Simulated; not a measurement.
Computed with an electronic-structure code, DFT PBE, scalar-relativistic, plane waves, PAW. Several structures of Sr₃NbO₂ were relaxed, and the powder pattern of one of them was computed from 10° to 70° in 2θ (λ = 1.5406 Å; lines under 1 % are left out).

Cu Kα1 powder pattern (kinematic, no thermal factors).
2θ (°) (relative intensity): 25.67 (2), 27.33 (6), 29.73 (100), 31.19 (42), 37.85 (41), 40.82 (25), 48.85 (24), 52.77 (25), 53.69 (14), 56.39 (7), 60.43 (5), 61.74 (12), 62.58 (11), 65.04 (21), 68.79 (5)

Task: Which structure gives it?
A.

```cif
data_structure
_symmetry_space_group_name_H-M 'Cmmm'
_symmetry_Int_Tables_number 65
_cell_length_a 6.5683
_cell_length_b 15.8846
_cell_length_c 3.4577
_cell_angle_alpha 90.000
_cell_angle_beta 90.000
_cell_angle_gamma 90.000
_cell_volume 360.76
loop_
_atom_site_label
_atom_site_type_symbol
_atom_site_symmetry_multiplicity
_atom_site_Wyckoff_symbol
_atom_site_fract_x
_atom_site_fract_y
_atom_site_fract_z
_atom_site_occupancy
Sr1 Sr 4 i 0.50000 0.21788 0.00000 1
Sr2 Sr 2 d 0.00000 0.00000 0.50000 1
Nb1 Nb 2 b 0.50000 0.00000 0.00000 1
O1 O 4 f 0.25000 0.25000 0.50000 1
```

B.

```cif
data_structure
_symmetry_space_group_name_H-M 'P6/mmm'
_symmetry_Int_Tables_number 191
_cell_length_a 6.9339
_cell_length_b 6.9339
_cell_length_c 3.2608
_cell_angle_alpha 90.000
_cell_angle_beta 90.000
_cell_angle_gamma 120.000
_cell_volume 135.77
loop_
_atom_site_label
_atom_site_type_symbol
_atom_site_symmetry_multiplicity
_atom_site_Wyckoff_symbol
_atom_site_fract_x
_atom_site_fract_y
_atom_site_fract_z
_atom_site_occupancy
Sr1 Sr 3 f 0.50000 0.00000 0.00000 1
Nb1 Nb 1 b 0.00000 0.00000 0.50000 1
O1 O 2 d 0.33333 0.66667 0.50000 1
```

C.

```cif
data_structure
_symmetry_space_group_name_H-M 'P4/mmm'
_symmetry_Int_Tables_number 123
_cell_length_a 3.1294
_cell_length_b 3.1294
_cell_length_c 11.9288
_cell_angle_alpha 90.000
_cell_angle_beta 90.000
_cell_angle_gamma 90.000
_cell_volume 116.82
loop_
_atom_site_label
_atom_site_type_symbol
_atom_site_symmetry_multiplicity
_atom_site_Wyckoff_symbol
_atom_site_fract_x
_atom_site_fract_y
_atom_site_fract_z
_atom_site_occupancy
Sr1 Sr 2 h 0.50000 0.50000 0.23969 1
Sr2 Sr 1 d 0.50000 0.50000 0.50000 1
Nb1 Nb 1 a 0.00000 0.00000 0.00000 1
O1 O 2 g 0.00000 0.00000 0.36877 1
```

Result: B. Its strongest line, at 2θ = 29.73°, has d = λ/(2 sin θ) = 3.003 Å and is the (2 0 0) reflection of the conventional P6/mmm cell with a = 6.934 Å, c = 3.261 Å. The others have their strongest lines at 22.4° (A); 36.5° (C).

The cells needn't be stable.
